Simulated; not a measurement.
# BaH2 under strain: Quadrupolar parameters

The cell is an entry of the Crystallography Open Database (COD), relaxed with PBE at fixed cell and then changed (equal xy, yz and zx engineering shear strains of -2 %).

```cif
data_structure
_symmetry_space_group_name_H-M 'P 1'
_symmetry_Int_Tables_number 1
_cell_length_a 6.7927
_cell_length_b 4.1684
_cell_length_c 7.8588
_cell_angle_alpha 91.140
_cell_angle_beta 91.140
_cell_angle_gamma 91.140
_cell_volume 222.39
loop_
_atom_site_label
_atom_site_type_symbol
_atom_site_fract_x
_atom_site_fract_y
_atom_site_fract_z
_atom_site_occupancy
Ba1 Ba 0.26059 0.25000 0.88818 1
Ba2 Ba 0.23941 0.75000 0.38818 1
Ba3 Ba 0.76059 0.25000 0.61182 1
Ba4 Ba 0.73941 0.75000 0.11182 1
H5 H 0.02794 0.25000 0.18119 1
H6 H 0.47206 0.75000 0.68119 1
H7 H 0.52794 0.25000 0.31881 1
H8 H 0.97206 0.75000 0.81881 1
H9 H 0.64595 0.25000 0.92817 1
H10 H 0.85405 0.75000 0.42817 1
H11 H 0.14595 0.25000 0.57183 1
H12 H 0.35405 0.75000 0.07183 1
```

Sites (sets of like atoms) are named by element and the number of their first atom in this list.

All values are calculated (DFT, PBE, plane waves and PAW (field gradients read without the response of the frozen cores, which leaves them typically 4 to 6 % off), scalar-relativistic, 420 eV cutoff, Γ-centred 4×7×4 k-points, Fermi–Dirac smearing 0.02 eV), not measured.

Conventions: |V_zz| ≥ |V_yy| ≥ |V_xx|, η = (V_xx − V_yy)/V_zz, C_Q = eQV_zz/h. ν_Q = 3|C_Q|/[2I(2I − 1)].

135Ba: I = 3/2, Q = 153.0 mb; ²H: I = 1, Q = 2.858 mb. Quadrupole moments are those of Pyykkö's year-2017 table.

(1) What field gradients does the calculation give at each kind of site?

Answers

(1) 

```json
{"site": "Ba1", "atoms (order as listed)": "1, 4", "first shell": "9 H at 2.57–3.03 Å", "C_Q (MHz)": "19.1", "η": "0.82", "ν_Q (MHz)": "9.55"}
{"site": "Ba2", "atoms (order as listed)": "2, 3", "first shell": "9 H at 2.61–3.04 Å", "C_Q (MHz)": "18.5", "η": "0.83", "ν_Q (MHz)": "9.26"}
{"site": "H5", "atoms (order as listed)": "5, 8", "first shell": "5 Ba at 2.82–3.04 Å", "C_Q (MHz)": "0.002", "η": "0.91", "ν_Q (MHz)": "0.004"}
{"site": "H6", "atoms (order as listed)": "6, 7", "first shell": "5 Ba at 2.77–3.03 Å", "C_Q (MHz)": "-0.001", "η": "0.23", "ν_Q (MHz)": "0.002"}
{"site": "H9", "atoms (order as listed)": "9, 12", "first shell": "4 Ba at 2.57–2.64 Å", "C_Q (MHz)": "0.004", "η": "0.62", "ν_Q (MHz)": "0.005"}
{"site": "H10", "atoms (order as listed)": "10, 11", "first shell": "4 Ba at 2.59–2.64 Å", "C_Q (MHz)": "0.004", "η": "0.55", "ν_Q (MHz)": "0.007"}
```

Without spin–orbit coupling (the program notes it for Ba) the gradients can shift by some per cent, and by up to a factor of two, as the program warns.

The run behind this (12 atoms in its input) needed 16 s of wall time on one thread of AMD EPYC 9R14 (Zen 4), with a peak memory of 0.67 GiB. Launch command: `dft run input.yaml --threads 1 --pin off --max-ram 3072MiB --backend cpu --events-out ev --progress --plain --runs-dir out`. The host was shared with other jobs. The program was a development build.
